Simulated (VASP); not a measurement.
# VASP 6.6.1 run: BeSe

INCAR

```
LASPH = .TRUE.
LWAVE = .FALSE.
GGA = PS
ENCUT = 520
ISIF = 2
SIGMA = 0.2
PREC = Accurate
LCHARG = .FALSE.
IBRION = -1
ISMEAR = -4
LREAL = .FALSE.
NBANDS = 11
NSW = 0
EDIFF = 1E-7
NELM = 94
```

KPOINTS

```
KPOINTS created by Atomic Simulation Environment
0
Gamma
3 3 3
0 0 0
```

POSCAR

```
Be Se
 1.0000000000000000
    -0.0000000000000000    2.5810353740689878    2.5810353740689878
     2.5810353740689878    0.0000000000000000    2.5810353740689878
     2.5810353740689878    2.5810353740689878    0.0000000000000000
 Be  Se
   1   1
Cartesian
  0.0000000000000000  0.0000000000000000  0.0000000000000000
  1.2905176870344939  1.2905176870344939  1.2905176870344939
```

The recommended PBE PAW datasets give the neutral cell 8 valence electrons.

Command

```
mpirun -np 1 vasp_std
```

OSZICAR

```
N       E                     dE             d eps       ncg     rms          rms(c)
DAV:   1     0.237299636724E+02    0.23730E+02   -0.35882E+03    88   0.614E+02
DAV:   2    -0.770167124678E+01   -0.31432E+02   -0.29887E+02   113   0.103E+02
DAV:   3    -0.930336994343E+01   -0.16017E+01   -0.15987E+01   120   0.260E+01
DAV:   4    -0.931078266200E+01   -0.74127E-02   -0.74121E-02    97   0.189E+00
DAV:   5    -0.931080491169E+01   -0.22250E-04   -0.22250E-04   125   0.114E-01    0.326E+00
DAV:   6    -0.919644351203E+01    0.11436E+00   -0.67055E-02    94   0.121E+00    0.202E+00
DAV:   7    -0.915150780025E+01    0.44936E-01   -0.95655E-02    94   0.152E+00    0.322E-01
DAV:   8    -0.915219797598E+01   -0.69018E-03   -0.25977E-03    94   0.276E-01    0.967E-02
DAV:   9    -0.915237964379E+01   -0.18167E-03   -0.29250E-04   102   0.103E-01    0.398E-02
DAV:  10    -0.915237647835E+01    0.31654E-05   -0.20724E-05   105   0.204E-02    0.148E-02
DAV:  11    -0.915238245812E+01   -0.59798E-05   -0.65328E-06    97   0.152E-02    0.397E-03
DAV:  12    -0.915238255181E+01   -0.93683E-07   -0.15206E-07   117   0.263E-03
   1 F= -.91523826E+01 E0= -.91523826E+01  d E =0.000000E+00
```

From OUTCAR

```
k-points           NKPTS =      4   k-points in BZ     NKDIM =      4   number of bands    NBANDS=     11

   NELECT =       8.0000    total number of electrons

   dimension x,y,z NGX =    28 NGY =   28 NGZ =   28
   dimension x,y,z NGXF=    56 NGYF=   56 NGZF=   56

  energy-cutoff  :      520.00
  volume of cell :       34.39
      direct lattice vectors                 reciprocal lattice vectors
     0.000000000  2.581035374  2.581035374    -0.193720708  0.193720708  0.193720708
     2.581035374  0.000000000  2.581035374     0.193720708 -0.193720708  0.193720708
     2.581035374  2.581035374  0.000000000     0.193720708  0.193720708 -0.193720708

 k-points in reciprocal lattice and weights: KPOINTS created by Atomic Simulation Env
   0.00000000  0.00000000  0.00000000       0.037
   0.33333333  0.00000000  0.00000000       0.296
   0.33333333  0.33333333  0.00000000       0.222
  -0.33333333  0.33333333  0.00000000       0.444

 E-fermi :   3.3179

 k-point     1 :       0.0000    0.0000    0.0000
  band No.  band energies     occupation
      1     -10.4924      2.00000
      2       3.2682      2.00000
      3       3.2682      2.00000
      4       3.2682      2.00000
      5       7.3927      0.00000
      6       8.1890      0.00000
      7       8.1890      0.00000
      8       8.1890      0.00000
      9      15.0450      0.00000
     10      15.6794      0.00000
     11      15.6794      0.00000

 k-point     2 :       0.3333    0.0000    0.0000
  band No.  band energies     occupation
      1      -9.5737      2.00000
      2      -1.3426      2.00000
      3       2.4030      2.00000
      4       2.4030      2.00000
      5       7.5193      0.00000
      6       9.1863      0.00000
      7       9.1863      0.00000
      8      12.5045      0.00000
      9      15.0713      0.00000
     10      15.0713      0.00000
     11      15.1301      0.00000

 k-point     3 :       0.3333    0.3333    0.0000
  band No.  band energies     occupation
      1      -9.2649      2.00000
      2      -0.7588      2.00000
      3       1.0735      2.00000
      4       1.0735      2.00000
      5       6.3417      0.00000
      6       8.0370      0.00000
      7      12.6870      0.00000
      8      12.6870      0.00000
      9      14.8346      0.00000
     10      17.9405      0.00000
     11      18.1193      0.00000

 k-point     4 :      -0.3333    0.3333    0.0000
  band No.  band energies     occupation
      1      -8.7956      2.00000
      2      -1.3612      2.00000
      3      -0.8326      2.00000
      4       1.3617      2.00000
      5       7.2902      0.00000
      6      11.6207      0.00000
      7      11.8972      0.00000
      8      12.3808      0.00000
      9      13.0436      0.00000
     10      15.0329      0.00000
     11      19.3792      0.00000

  Total        0.1581668      0.1581668      0.1581668     -0.0000000      0.0000000     -0.0000000
  in kB        7.3690932      7.3690932      7.3690932     -0.0000000      0.0000000     -0.0000000
  external PRESSURE =       7.3690932 kB  Pullay stress =       0.0000000 kB

 POSITION                                       TOTAL-FORCE (eV/Angst)
 -----------------------------------------------------------------------------------
      0.00000      0.00000      0.00000         0.000000      0.000000      0.000000
      1.29052      1.29052      1.29052        -0.000000     -0.000000     -0.000000
 -----------------------------------------------------------------------------------
    total drift:                                0.000000      0.000000      0.000000

  FREE ENERGIE OF THE ION-ELECTRON SYSTEM (eV)
  ---------------------------------------------------
  free  energy   TOTEN  =        -9.1523825518 eV

  energy  without entropy=       -9.1523825518  energy(sigma->0) =       -9.15238255
```

It converged. Results: gap between bands v and c on the k mesh 3.07 eV; least direct gap on the k mesh 4.12 eV; pressure 0.7 GPa. Band v is the last that the valence electrons fill when counted band by band, and c is the next.

These settings aren't sound, so the numbers aren't properties of the crystal.

On sound settings PBEsol gives a gap of 2.49 eV on its mesh and a pressure of -1.2 GPa for the intended cell.

The run took about 4.7 s on one core of a shared host (Intel Xeon Platinum 8488C) and held 0.15 GiB at most.
